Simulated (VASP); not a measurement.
# TlBr (a cell with a defect) in VASP: further runs

One crystal, TlBr (a cell with a defect), is run at these levels: PBE; tasks: single point.

Program: VASP 6.6.1. These are calculated values, not measurements. Logs are shortened: lines on timing, memory, paths and dates and some standing lists are left out, and cuts for length are marked.

## 1. The crystal as given

The cell holds a defect, 8 atoms: a = 8.898 Å, b = 8.160 Å, c = 4.003 Å, α = 88.78°, β = 88.43°, γ = 63.67°.

The cell was built by a generator and needn't be a form met in nature.

## 2. Single point, PBE

Contents of INCAR:

```
PREC = Accurate
ENCUT = 520
EDIFF = 1E-7
ISMEAR = -1
SIGMA = 0.05
LREAL = False
LASPH = True
NELM = 100
ALGO = Fast
ISIF = 2
LWAVE = False
LCHARG = True
GGA = PE
LELF = True
LVHAR = True
NBANDS = 50
```

Contents of KPOINTS:

```
Automatic mesh
0
Gamma
  2 2 4
```

Contents of POSCAR:

```
TlBr
1.0
    7.9408000000      4.0117820000      0.1221220000
   -0.0678750000      8.1593140000      0.0866930000
    0.0393880000      0.0433460000      4.0029360000
Br Tl
4 4
Direct
    0.0086760826      0.0301340026     -0.0042066492
    0.2690261502      0.1129172278      0.4308267370
    0.7057893496      0.3866094866      0.5176208805
    0.7999911191      0.8402658993      0.5409660092
    0.0078729928      0.4854718887      0.9527912812
    0.5103500036      0.2108257495      0.9851094097
    0.5218684869      0.7254076960      0.0044116637
    0.2454178172      0.6241361068      0.4930038486
```

Potentials or basis: VASP PAW PBE potentials, release 64 (Br, Tl_d).

Command:

```
$ cat potpaw_PBE.64/Br/POTCAR potpaw_PBE.64/Tl_d/POTCAR > POTCAR
$ mpirun -np 1 vasp_std > vasp.out
```

OUTCAR:

```text
PREC = Accurate
   ENCUT = 520
   EDIFF = 1E-7
   ISMEAR = -1
   LREAL = False
   LASPH = True
   NELM = 100
   ISIF = 2
   GGA = PE

 ion  position               nearest neighbor table
   1  0.009  0.030  0.996-
   2  0.269  0.113  0.431-   6 3.11   7 3.42
   3  0.706  0.387  0.518-   7 3.19   7 3.24   6 3.24
   4  0.800  0.840  0.541-   5 3.12   6 3.47
   5  0.008  0.485  0.953-   4 3.12   8 3.31   8 3.59   7 3.88   6 4.02
   6  0.510  0.211  0.985-   2 3.11   3 3.24   4 3.47   8 3.71   8 3.75   7 3.92   5 4.02
   7  0.522  0.725  0.004-   3 3.19   3 3.24   2 3.42   8 3.47   8 3.62   5 3.88   6 3.92
   8  0.245  0.624  0.493-   5 3.31   7 3.47   5 3.59   7 3.62   6 3.71   6 3.75

  Warning from LATTYP: Got some problem with cell dimensions!
  Tried to take original basis but could not verify dimensions!
  LATTYP: Found a triclinic cell.
 ALAT       =     4.0033644489
 B/A-ratio  =     2.9489098480
 C/A-ratio  =     2.2894917995
 COS(alpha) =     0.0024896926
 COS(beta)  =     0.4558013142
 COS(gamma) =     0.6575761697

  Lattice vectors:

 A1 = (  -0.0393880000,  -0.0433460000,  -4.0029360000)
 A2 = (   7.8620240000,   3.9250900000,  -7.8837500000)
 A3 = (   0.0284870000,  -8.2026600000,  -4.0896290000)

Analysis of symmetry for initial positions (statically):
=====================================================================
 Subroutine PRICEL returns:
 Original cell was already a primitive cell.

 Routine SETGRP: Setting up the symmetry group for a
 triclinic supercell.

 Subroutine GETGRP returns: Found  1 space group operations
 (whereof  1 operations were pure point group operations)
 out of a pool of  2 trial point group operations.

The static configuration has the point symmetry C_1 .

Analysis of symmetry for dynamics (positions and initial velocities):
=====================================================================
 Subroutine PRICEL returns:
 Original cell was already a primitive cell.

 Routine SETGRP: Setting up the symmetry group for a
 triclinic supercell.

 Subroutine GETGRP returns: Found  1 space group operations
 (whereof  1 operations were pure point group operations)
 out of a pool of  2 trial point group operations.

The dynamic configuration has the point symmetry C_1 .

[... 99 lines left out ...]
   EDIFFG = 0.1E-05   stopping-criterion for IOM
   NSW    =      0    number of steps for IOM
   IBRION =     -1    ionic relax: 0-MD 1-quasi-New 2-CG
   NFREE  =      0    steps in history (QN), initial steepest desc. (CG)
   ISIF   =      2    stress and relaxation
   ISYM   =      2    0-nonsym 1-usesym 2-fastsym
   POTIM  = 0.5000    time-step for ionic-motion
   TEBEG  =    0.0;   TEEND  =   0.0 temperature during run
   PSTRESS=    0.0 pullay stress
   NELECT =      80.0000    total number of electrons
   NUPDOWN=      -1.0000    fix difference up-down
   EMIN   =  10.00;   EMAX   =-10.00  energy-range for DOS
   EFERMI =   0.00;   METHOD = LEGACY
   ISMEAR =    -1;   SIGMA  =   0.05  broadening in eV -4-tet -1-fermi 0-gaus
   EFERMI_NEDOS =   21; number of points for ismear=-14 and -15
   IALGO  =     68    algorithm
   IMIX   =      4    mixing-type and parameters
     AMIX     =   0.40;   BMIX     =  1.00
     AMIX_MAG =   1.60;   BMIX_MAG =  1.00
  volume/ion in A,a.u.               =      32.55       219.65
  Fermi-wavevector in a.u.,A,eV,Ry     =   1.104663  2.087511 16.602924  1.220281
  Thomas-Fermi vector in A             =   2.241139
   LORBIT       =      0    0 simple, 1 ext, 2 COOP (PROOUT), +10 PAW based schemes
   GGA     = PE    functional components
   LHFCALC =     F    Hartree Fock is set to
   AEXX    =    0.0000 exact exchange contribution
   IVDW    =     0    specifies the selected vdW correction
   LEPSILON=     F    determine dielectric tensor
   LRPA    =     F    only Hartree local field effects (RPA)
 non-spin polarized calculation
 RMM-DIIS sequential band-by-band and
  energy-cutoff  :      520.00
  volume of cell :      260.39
 maximum number of plane-waves:      7038
 NGX is ok and might be reduce to    70
   NGX = 33   NGY = 31   NGZ = 15

 number of electron      80.0000003 magnetization

 Free energy of the ion-electron system (eV)
  ---------------------------------------------------
  ext. energy  EPLUGINS =         0.00000000
  ---------------------------------------------------
  free energy    TOTEN  =       -19.36566974 eV

  energy without entropy =      -19.34241612  energy(sigma->0) =      -19.35404293

 E-fermi :   2.9051     XC(G=0):  -8.8352

 val. band max:        2.8725804699   @ k =   0.0000   0.5000   0.5000
 cond. band min:       2.9840588354   @ k =   0.5000   0.0000   0.5000
 fundamental gap:      0.1114783655
 Fermi energy:         2.9051402883

 k-point     1 :       0.0000    0.0000    0.0000
  band No.  band energies     occupation
      1     -11.5136      2.00000
      2     -11.2913      2.00000
      3     -11.1968      2.00000
      4     -10.1538      2.00000
      5      -9.0340      2.00000
      6      -9.0038      2.00000
[... 625 lines left out ...]
     49       6.8740      0.00000
     50       7.5116      0.00000

------------------------ aborting loop because EDIFF is reached ----------------------------------------

  FORCE on cell =-STRESS in cart. coord.  units (eV):
  Direction    XX          YY          ZZ          XY          YZ          ZX
  --------------------------------------------------------------------------------------
  -------------------------------------------------------------------------------------
  Total       -0.8998582     -0.8209918      3.9479248      3.5704778     -0.8011416     -0.1786500
  in kB       -5.5368108     -5.0515471     24.2915081     21.9690837     -4.9294093     -1.0992303
  external PRESSURE =       4.5677168 kB  Pullay stress =       0.0000000 kB

 VOLUME and BASIS-vectors are now :
 -----------------------------------------------------------------------------
  energy-cutoff  :      520.00
  volume of cell :      260.39
      direct lattice vectors                 reciprocal lattice vectors
     7.940800000  4.011782000  0.122122000     0.125417273  0.001056544 -0.001245519
    -0.067875000  8.159314000  0.086693000    -0.061652093  0.122054054 -0.000715026
     0.039388000  0.043346000  4.002936000    -0.002491022 -0.002675601  0.249870119

 POSITION                                       TOTAL-FORCE (eV/Angst)
 -----------------------------------------------------------------------------------
      0.10607      0.32384      3.98977         0.427320     -0.745168     -0.022090
      2.14559      2.01928      1.76722         0.550737      0.687676      0.328385
      5.59868      6.00838      2.19171        -0.296181      0.428574     -0.182722
      6.31684     10.08883      2.33599        -0.394538     -0.616291     -0.128695
      0.06709      4.03400      3.85701        -0.343703     -0.693178      0.173141
      4.07708      3.81031      4.02393         0.408512     -0.270217     -0.041994
      4.09499      8.01264      0.14428         0.218166      0.394907     -0.053055
      1.92587      6.09846      2.05754        -0.570313      0.813696     -0.072972
 -----------------------------------------------------------------------------------
    total drift:                               -0.000543     -0.000227     -0.000764

  FREE ENERGIE OF THE ION-ELECTRON SYSTEM (eV)
  ---------------------------------------------------
  free  energy   TOTEN  =       -19.3656697443 eV

  energy  without entropy=      -19.3424161163  energy(sigma->0) =      -19.35404293
```

OSZICAR:

```text
N       E                     dE             d eps       ncg     rms          rms(c)
DAV:   1     0.479129884904E+03    0.47913E+03   -0.38549E+04  1200   0.142E+03
DAV:   2     0.108374271733E+02   -0.46829E+03   -0.44787E+03  1376   0.298E+02
DAV:   3    -0.211072606355E+02   -0.31945E+02   -0.31295E+02  1368   0.621E+01
[... 10 lines left out ...]
RMM:  14    -0.193656971325E+02   -0.40927E-04   -0.24311E-04  1393   0.356E-02    0.320E-02
RMM:  15    -0.193656687891E+02    0.28343E-04   -0.39647E-05  1343   0.179E-02    0.875E-03
RMM:  16    -0.193656700520E+02   -0.12628E-05   -0.12079E-05  1338   0.885E-03    0.467E-03
RMM:  17    -0.193656696011E+02    0.45087E-06   -0.18117E-06  1142   0.364E-03    0.163E-03
RMM:  18    -0.193656697182E+02   -0.11710E-06   -0.56761E-07  1063   0.178E-03    0.917E-04
RMM:  19    -0.193656697443E+02   -0.26097E-07   -0.59059E-08   721   0.734E-04
   1 F= -.19365670E+02 E0= -.19354043E+02  d E =-.232536E-01
```

stdout:

```text
POSCAR found type information on POSCAR BrTl
 POSCAR found :  2 types and       8 ions
 scaLAPACK will be used
 LDA part: xc-table for (Slater+PW92), standard interpolation
 POSCAR, INCAR and KPOINTS ok, starting setup
 FFT: planning ... GRIDC
 FFT: planning ... GRID_SOFT
 FFT: planning ... GRID
 WAVECAR not read
 entering main loop
```

Run time: 5 min. Hardware: 1 thread of Intel Xeon Platinum 8375C at 2.90GHz (Ice Lake), shared host; peak memory 0.41 GiB.

What came out:

* Free energy: -19.3657 eV
* Pressure: 0.5 GPa
* Largest force: 0.996 eV/Å
* Band gap on the k mesh: none (metal or under the smearing width)

Forces on the atoms (eV/Å):
```
Br   0.427 -0.745 -0.022
Br   0.551  0.688  0.328
Br  -0.296  0.429 -0.183
Br  -0.395 -0.616 -0.129
Tl  -0.344 -0.693  0.173
Tl   0.409 -0.270 -0.042
Tl   0.218  0.395 -0.053
Tl  -0.570  0.814 -0.073
```

Levels at points of the mesh, in eV from the Fermi level:
```tsv
k point	band 36	band 37	band 38	band 39	band 40	band 41	band 42	band 43	band 44	band 45
(0.00, 0.00, 0.00)	-1.38	-1.31	-0.90	-0.43	-0.11	0.89	1.53	2.44	3.60	3.74
(0.50, 0.00, 0.00)	-1.42	-1.23	-0.80	-0.23	-0.04	1.00	1.79	2.81	3.61	3.67
(0.00, 0.50, 0.00)	-1.40	-1.18	-0.76	-0.27	-0.06	0.77	1.89	2.58	3.43	3.61
(0.50, 0.50, 0.00)	-1.51	-1.34	-1.00	-0.26	-0.08	0.95	1.61	3.15	3.40	3.62
(0.00, 0.00, 0.50)	-1.84	-1.65	-1.05	-0.69	-0.44	0.25	1.11	1.89	2.25	2.92
(0.50, 0.00, 0.50)	-2.03	-1.76	-1.46	-0.71	-0.51	0.08	0.90	1.70	2.13	2.23
(0.00, 0.50, 0.50)	-2.03	-1.74	-1.43	-0.71	-0.43	-0.03	0.57	1.89	2.22	2.82
(0.50, 0.50, 0.50)	-1.92	-1.83	-1.12	-0.71	-0.54	0.14	0.57	1.94	2.16	2.52
```

Caveat: the k mesh is coarse (spacing up to 0.43 Å⁻¹), so the values aren't converged. Spin-orbit coupling is left out, which matters for the levels of Tl.

## 3. Single point, PBE

Contents of INCAR:

```
PREC = Accurate
ENCUT = 520
EDIFF = 1E-6
ISMEAR = -1
SIGMA = 0.05
LREAL = False
LASPH = True
NELM = 100
ALGO = Fast
ISIF = 2
LWAVE = False
LCHARG = False
GGA = PE
NBANDS = 50
```

Contents of KPOINTS:

```
regular mesh
0
Gamma
  2 2 4
```

Contents of POSCAR:

```
TlBr
1.0
    7.9408000000      4.0117820000      0.1221220000
   -0.0678750000      8.1593140000      0.0866930000
    0.0393880000      0.0433460000      4.0029360000
Br Tl
4 4
Direct
    0.0063144723      0.0252514184     -0.0059414533
    0.2761270916      0.1138526549      0.4338057314
    0.7006914293      0.3868380493      0.5198316961
    0.7952155491      0.8445527402      0.5288510423
    0.0069553303      0.4817983408      0.9526550156
    0.5099787153      0.2165399739      0.9788429991
    0.5232853976      0.7253840635      0.0042845102
    0.2456497009      0.6222498598      0.4941622999
```

Potentials or basis: VASP PAW PBE potentials, release 64 (Br, Tl_d).

Command:

```
$ cat potpaw_PBE.64/Br/POTCAR potpaw_PBE.64/Tl_d/POTCAR > POTCAR
$ mpirun -np 1 vasp_std > vasp.out
```

Wall time 4.3 min (1 thread of Intel Xeon Platinum 8375C at 2.90GHz (Ice Lake), shared host); peak memory 0.41 GiB.

Results (log left out):

```
Free energy            : -19.4532 eV
Pressure               : 0.4 GPa
Largest force          : 1.047 eV/Å
Band gap on the k mesh : none (metal or under the smearing width)
```

Forces on the atoms (eV/Å):
```
Br   0.563 -0.623 -0.015
Br   0.343  0.583  0.314
Br  -0.169  0.468 -0.240
Br  -0.376 -0.736 -0.071
Tl  -0.356 -0.657  0.136
Tl   0.418 -0.343 -0.010
Tl   0.188  0.462 -0.037
Tl  -0.611  0.846 -0.077
```

Stress tensor (GPa, compression positive):
```
-0.59  2.33 -0.21
 2.33 -0.55 -0.53
-0.21 -0.53  2.44
```

Levels at points of the mesh, in eV from the Fermi level:
| k point | band 38 | band 39 | band 40 | band 41 | band 42 | band 43 |
| --- | --- | --- | --- | --- | --- | --- |
| (0.00, 0.00, 0.00) | -0.92 | -0.37 | -0.11 | 0.93 | 1.59 | 2.44 |
| (0.50, 0.00, 0.00) | -0.76 | -0.19 | -0.07 | 1.02 | 1.87 | 2.81 |
| (0.00, 0.50, 0.00) | -0.74 | -0.23 | -0.08 | 0.81 | 1.96 | 2.59 |
| (0.50, 0.50, 0.00) | -0.94 | -0.23 | -0.09 | 0.99 | 1.65 | 3.18 |
| (0.00, 0.00, 0.50) | -1.00 | -0.70 | -0.45 | 0.31 | 1.12 | 1.94 |
| (0.50, 0.00, 0.50) | -1.44 | -0.68 | -0.53 | 0.12 | 0.92 | 1.76 |
| (0.00, 0.50, 0.50) | -1.39 | -0.73 | -0.45 | -0.01 | 0.61 | 1.98 |
| (0.50, 0.50, 0.50) | -1.11 | -0.69 | -0.55 | 0.18 | 0.59 | 1.98 |

Caveat: the k mesh is coarse (spacing up to 0.43 Å⁻¹), so the values aren't converged.

## 4. Single point, PBE

Contents of INCAR:

```
SYSTEM = TlBr
PREC = Accurate ; ENCUT = 520
EDIFF = 1E-7 ; ISMEAR = -1
SIGMA = 0.05 ; LREAL = .False.
LASPH = .True. ; NELM = 100
ALGO = Fast ; ISIF = 2
LWAVE = .False. ; LCHARG = .False.
GGA = PE ; NBANDS = 50
```

Contents of KPOINTS:

```
Automatic mesh
0
Gamma
  2 2 4
  0 0 0
```

Contents of POSCAR:

```
TlBr
1.0
    7.9408000000      4.0117820000      0.1221220000
   -0.0678750000      8.1593140000      0.0866930000
    0.0393880000      0.0433460000      4.0029360000
Br Tl
4 4
Direct
    0.0094495904      0.0148165811     -0.0124309998
    0.2861710779      0.1130401441      0.4456002860
    0.6966901421      0.3891165213      0.5169138672
    0.7849561592      0.8491877265      0.5146427403
    0.0040748782      0.4786982424      0.9515804352
    0.5099843619      0.2203161249      0.9700197115
    0.5261643548      0.7256189656      0.0052675515
    0.2473833558      0.6225488380      0.4963885067
```

Command:

```
$ cat potpaw_PBE.64/Br/POTCAR potpaw_PBE.64/Tl_d/POTCAR > POTCAR
$ mpirun -np 1 vasp_std > vasp.out
```

Run time: 4.5 min. Hardware: 1 thread of Intel Xeon Platinum 8375C at 2.90GHz (Ice Lake), shared host; peak memory 0.42 GiB.

The run converged. Its results:

```yaml
Free_energy: -19.6333 eV
Pressure: 0.4 GPa
Largest_force: 1.137 eV/Å
Band_gap_on_the_k_mesh: 0.16 eV, indirect (least direct gap 0.51 eV)
```

Forces in eV/Å, atoms in the order of the input:
```
Br   0.684 -0.614  0.005
Br   0.121  0.505  0.243
Br   0.024  0.453 -0.260
Br  -0.321 -0.779 -0.022
Tl  -0.326 -0.606  0.102
Tl   0.393 -0.397  0.034
Tl   0.117  0.539 -0.028
Tl  -0.691  0.899 -0.074
```

Stress tensor (GPa, compression positive):
```
-0.52  2.44 -0.27
 2.44 -0.62 -0.55
-0.27 -0.55  2.40
```

Levels at points of the mesh, in eV from the valence-band top:
```tsv
k point	band 37	band 38	band 39	band 40	band 41	band 42	band 43	band 44
(0.00, 0.00, 0.00)	-1.09	-0.85	-0.20	-0.02	1.09	1.79	2.56	3.73
(0.50, 0.00, 0.00)	-1.04	-0.63	-0.05	0.00	1.17	2.07	2.95	3.72
(0.00, 0.50, 0.00)	-1.04	-0.63	-0.10	-0.02	0.98	2.16	2.69	3.65
(0.50, 0.50, 0.00)	-1.27	-0.79	-0.11	0.00	1.12	1.85	3.31	3.56
(0.00, 0.00, 0.50)	-1.45	-0.83	-0.63	-0.33	0.52	1.23	2.11	2.51
(0.50, 0.00, 0.50)	-1.62	-1.34	-0.59	-0.46	0.32	1.05	1.97	2.34
(0.00, 0.50, 0.50)	-1.54	-1.28	-0.68	-0.35	0.16	0.80	2.24	2.40
(0.50, 0.50, 0.50)	-1.61	-1.05	-0.59	-0.46	0.38	0.73	2.16	2.37
```

Caveat: the k mesh is coarse (spacing up to 0.43 Å⁻¹), so the values aren't converged; spin-orbit coupling is left out, which as a rule narrows the gap of such compounds by several tenths of an eV.
